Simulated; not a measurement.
The cell below belongs to a search over invented structures; it isn't taken from experiment.

Input and command of a plane-wave DFT calculation:

```yaml
crystal:
  lattice:
    - [5.6012385789, 0.0, 0.0]
    - [0.0, 6.4634519602, 0.0]
    - [0.0, 0.0, 5.2441007537]
  atoms:
    - { symbol: Al, position: [0.0821286178, 0.1251268036, 0.0008126073] }
    - { symbol: Al, position: [0.5821286178, 0.3748731964, 0.0008126073] }
    - { symbol: Al, position: [0.4178713822, 0.6251268036, 0.5008126073] }
    - { symbol: Al, position: [0.9178713822, 0.8748731964, 0.5008126073] }
    - { symbol: Ga, position: [0.084885598, 0.6247770226, 0.0010687026] }
    - { symbol: Ga, position: [0.915114402, 0.3752229774, 0.5010687026] }
    - { symbol: Ga, position: [0.415114402, 0.1247770226, 0.5010687026] }
    - { symbol: Ga, position: [0.584885598, 0.8752229774, 0.0010687026] }
    - { symbol: "N", position: [0.4112727126, 0.1310597955, 0.8862230401] }
    - { symbol: "N", position: [0.9222098474, 0.8809431179, 0.87189565] }
    - { symbol: "N", position: [0.9112727126, 0.3689402045, 0.8862230401] }
    - { symbol: "N", position: [0.4222098474, 0.6190568821, 0.87189565] }
    - { symbol: "N", position: [0.0887272874, 0.6310597955, 0.3862230401] }
    - { symbol: "N", position: [0.5777901526, 0.3809431179, 0.37189565] }
    - { symbol: "N", position: [0.5887272874, 0.8689402045, 0.3862230401] }
    - { symbol: "N", position: [0.0777901526, 0.1190568821, 0.37189565] }
basis:
  ecutwfc: 420
kpoints:
  mp_grid: { grid: [4, 4, 6] }
hamiltonian:
  xc: pbe
scf:
  occupations: { method: gaussian, width: 0.02 }
output:
  forces: true
  stress: true
  eigenvalues: true
  write_density: true
  write_potential: true
  elf: true
  volumetric_format: npy
relax:
  adjacent_minimum: "off"
  f_tol: 0.01
  max_steps: 30
  cell: { stress_tol: 0.1, fix: [volume] }
```

```bash
dft run input.yaml --threads 1 --pin off --max-ram 2304MiB --backend cpu --events-out ev --progress --plain --runs-dir out
```

Processor: Intel(R) Xeon(R) Processor @ 2.30GHz, 1 thread, on a host shared with other jobs.

Question: How long does it run, and how much memory does it take?

Answer: About 120 s, peak memory 0.69 GiB. It solves 68 bands at 36 k points (after reduction by symmetry) with about 3715 plane waves, in 17 SCF iterations over 3 ionic steps.
